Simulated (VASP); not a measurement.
# K: drag along a line

K, slab, 13 atoms in the cell. PBE, constrained relaxations along a path; PAW potentials K_sv (PBE set).

Path: drag along a line, K hops from a hollow site to the next hollow site of K(100).

## Input

INCAR:
```
  ALGO = Normal
  EDIFF = 1E-6
  EDIFFG = -0.03
  ENCUT = 300
  IBRION = 2
  ISIF = 2
  ISMEAR = 1
  KPAR = 2
  LASPH = True
  LCHARG = False
  LREAL = False
  LWAVE = False
  NELM = 100
  NSW = 60
  POTIM = 0.5
  PREC = Normal
  SIGMA = 0.1
```

KPOINTS:
```
k-points
0
Gamma
  2 2 1
```

POSCAR.step1:
```
K
1.0
   10.7902340668      0.0000000000      0.0000000000
    0.0000000000     10.7902340668      0.0000000000
    0.0000000000      0.0000000000     20.5651170334
K
13
Selective dynamics
Direct
    0.0000000000      0.0000000000      0.2917561806  F F F
    0.5000000000      0.0000000000      0.2917561806  F F F
    0.0000000000      0.5000000000      0.2917561806  F F F
    0.5000000000      0.5000000000      0.2917561806  F F F
    0.2500000000      0.2500000000      0.4229277423  T T T
    0.7500000000      0.2500000000      0.4229277423  T T T
    0.2500000000      0.7500000000      0.4229277423  T T T
    0.7500000000      0.7500000000      0.4229277423  T T T
    0.0000000000      0.0000000000      0.5540993039  T T T
    0.5000000000      0.0000000000      0.5540993039  T T T
    0.0000000000      0.5000000000      0.5540993039  T T T
    0.5000000000      0.5000000000      0.5540993039  T T T
    0.2500000000      0.2500000000      0.6124505401  F T T
```

POSCAR.step2:
```
K
1.0
   10.7902340668      0.0000000000      0.0000000000
    0.0000000000     10.7902340668      0.0000000000
    0.0000000000      0.0000000000     20.5651170334
K
13
Selective dynamics
Direct
    0.0000000000      0.0000000000      0.2917561806  F F F
    0.5000000000      0.0000000000      0.2917561806  F F F
    0.0000000000      0.5000000000      0.2917561806  F F F
    0.5000000000      0.5000000000      0.2917561806  F F F
    0.2500000000      0.2500000000      0.4229277423  T T T
    0.7500000000      0.2500000000      0.4229277423  T T T
    0.2500000000      0.7500000000      0.4229277423  T T T
    0.7500000000      0.7500000000      0.4229277423  T T T
    0.0000000000      0.0000000000      0.5540993039  T T T
    0.5000000000      0.0000000000      0.5540993039  T T T
    0.0000000000      0.5000000000      0.5540993039  T T T
    0.5000000000      0.5000000000      0.5540993039  T T T
    0.1500000000      0.2500000000      0.6124505401  F T T
```

POSCAR.step3:
```
K
1.0
   10.7902340668      0.0000000000      0.0000000000
    0.0000000000     10.7902340668      0.0000000000
    0.0000000000      0.0000000000     20.5651170334
K
13
Selective dynamics
Direct
    0.0000000000      0.0000000000      0.2917561806  F F F
    0.5000000000      0.0000000000      0.2917561806  F F F
    0.0000000000      0.5000000000      0.2917561806  F F F
    0.5000000000      0.5000000000      0.2917561806  F F F
    0.2500000000      0.2500000000      0.4229277423  T T T
    0.7500000000      0.2500000000      0.4229277423  T T T
    0.2500000000      0.7500000000      0.4229277423  T T T
    0.7500000000      0.7500000000      0.4229277423  T T T
    0.0000000000      0.0000000000      0.5540993039  T T T
    0.5000000000      0.0000000000      0.5540993039  T T T
    0.0000000000      0.5000000000      0.5540993039  T T T
    0.5000000000      0.5000000000      0.5540993039  T T T
    0.0750000000      0.2500000000      0.6124505401  F T T
```

POSCAR.step4:
```
K
1.0
   10.7902340668      0.0000000000      0.0000000000
    0.0000000000     10.7902340668      0.0000000000
    0.0000000000      0.0000000000     20.5651170334
K
13
Selective dynamics
Direct
    0.0000000000      0.0000000000      0.2917561806  F F F
    0.5000000000      0.0000000000      0.2917561806  F F F
    0.0000000000      0.5000000000      0.2917561806  F F F
    0.5000000000      0.5000000000      0.2917561806  F F F
    0.2500000000      0.2500000000      0.4229277423  T T T
    0.7500000000      0.2500000000      0.4229277423  T T T
    0.2500000000      0.7500000000      0.4229277423  T T T
    0.7500000000      0.7500000000      0.4229277423  T T T
    0.0000000000      0.0000000000      0.5540993039  T T T
    0.5000000000      0.0000000000      0.5540993039  T T T
    0.0000000000      0.5000000000      0.5540993039  T T T
    0.5000000000      0.5000000000      0.5540993039  T T T
    0.0000000000      0.2500000000      0.6124505401  F T T
```

POSCAR.step5:
```
K
1.0
   10.7902340668      0.0000000000      0.0000000000
    0.0000000000     10.7902340668      0.0000000000
    0.0000000000      0.0000000000     20.5651170334
K
13
Selective dynamics
Direct
    0.0000000000      0.0000000000      0.2917561806  F F F
    0.5000000000      0.0000000000      0.2917561806  F F F
    0.0000000000      0.5000000000      0.2917561806  F F F
    0.5000000000      0.5000000000      0.2917561806  F F F
    0.2500000000      0.2500000000      0.4229277423  T T T
    0.7500000000      0.2500000000      0.4229277423  T T T
    0.2500000000      0.7500000000      0.4229277423  T T T
    0.7500000000      0.7500000000      0.4229277423  T T T
    0.0000000000      0.0000000000      0.5540993039  T T T
    0.5000000000      0.0000000000      0.5540993039  T T T
    0.0000000000      0.5000000000      0.5540993039  T T T
    0.5000000000      0.5000000000      0.5540993039  T T T
   -0.0750000000      0.2500000000      0.6124505401  F T T
```

POSCAR.step6:
```
K
1.0
   10.7902340668      0.0000000000      0.0000000000
    0.0000000000     10.7902340668      0.0000000000
    0.0000000000      0.0000000000     20.5651170334
K
13
Selective dynamics
Direct
    0.0000000000      0.0000000000      0.2917561806  F F F
    0.5000000000      0.0000000000      0.2917561806  F F F
    0.0000000000      0.5000000000      0.2917561806  F F F
    0.5000000000      0.5000000000      0.2917561806  F F F
    0.2500000000      0.2500000000      0.4229277423  T T T
    0.7500000000      0.2500000000      0.4229277423  T T T
    0.2500000000      0.7500000000      0.4229277423  T T T
    0.7500000000      0.7500000000      0.4229277423  T T T
    0.0000000000      0.0000000000      0.5540993039  T T T
    0.5000000000      0.0000000000      0.5540993039  T T T
    0.0000000000      0.5000000000      0.5540993039  T T T
    0.5000000000      0.5000000000      0.5540993039  T T T
   -0.1500000000      0.2500000000      0.6124505401  F T T
```

POSCAR.step7:
```
K
1.0
   10.7902340668      0.0000000000      0.0000000000
    0.0000000000     10.7902340668      0.0000000000
    0.0000000000      0.0000000000     20.5651170334
K
13
Selective dynamics
Direct
    0.0000000000      0.0000000000      0.2917561806  F F F
    0.5000000000      0.0000000000      0.2917561806  F F F
    0.0000000000      0.5000000000      0.2917561806  F F F
    0.5000000000      0.5000000000      0.2917561806  F F F
    0.2500000000      0.2500000000      0.4229277423  T T T
    0.7500000000      0.2500000000      0.4229277423  T T T
    0.2500000000      0.7500000000      0.4229277423  T T T
    0.7500000000      0.7500000000      0.4229277423  T T T
    0.0000000000      0.0000000000      0.5540993039  T T T
    0.5000000000      0.0000000000      0.5540993039  T T T
    0.0000000000      0.5000000000      0.5540993039  T T T
    0.5000000000      0.5000000000      0.5540993039  T T T
   -0.2500000000      0.2500000000      0.6124505401  F T T
```

Commands (each step's output is kept before the next begins):
```
cat potpaw_PBE.64/K_sv/POTCAR > POTCAR
cp POSCAR.step1 POSCAR
mpirun -np 8 vasp_std > vasp.out
cp POSCAR.step2 POSCAR
mpirun -np 8 vasp_std > vasp.out
cp POSCAR.step3 POSCAR
mpirun -np 8 vasp_std > vasp.out
cp POSCAR.step4 POSCAR
mpirun -np 8 vasp_std > vasp.out
cp POSCAR.step5 POSCAR
mpirun -np 8 vasp_std > vasp.out
cp POSCAR.step6 POSCAR
mpirun -np 8 vasp_std > vasp.out
cp POSCAR.step7 POSCAR
mpirun -np 8 vasp_std > vasp.out
```

## Result

- Barrier (eV): 0.159
- Ionic steps, all stages: 89
- Electronic steps, all stages: 1233

Energy along the pull:

| Share of the way | Energy above the start (eV) |
|---|---|
| 0 | 0.000 |
| 0.2 | 0.048 |
| 0.35 | 0.123 |
| 0.5 | 0.159 |
| 0.65 | 0.123 |
| 0.8 | 0.048 |
| 1 | -0.000 |

The slab is body-centred cubic K(100), in-plane cell 10.79 × 10.79 Å, with 2 × 2 k points.

Limits: the adatom repeats in each 2 x 2 surface cell, and the slab has three layers.

VASP 6.6.1 took 2260 s on 8 cores (AMD EPYC 9R14 (Zen 4)), a shared host.
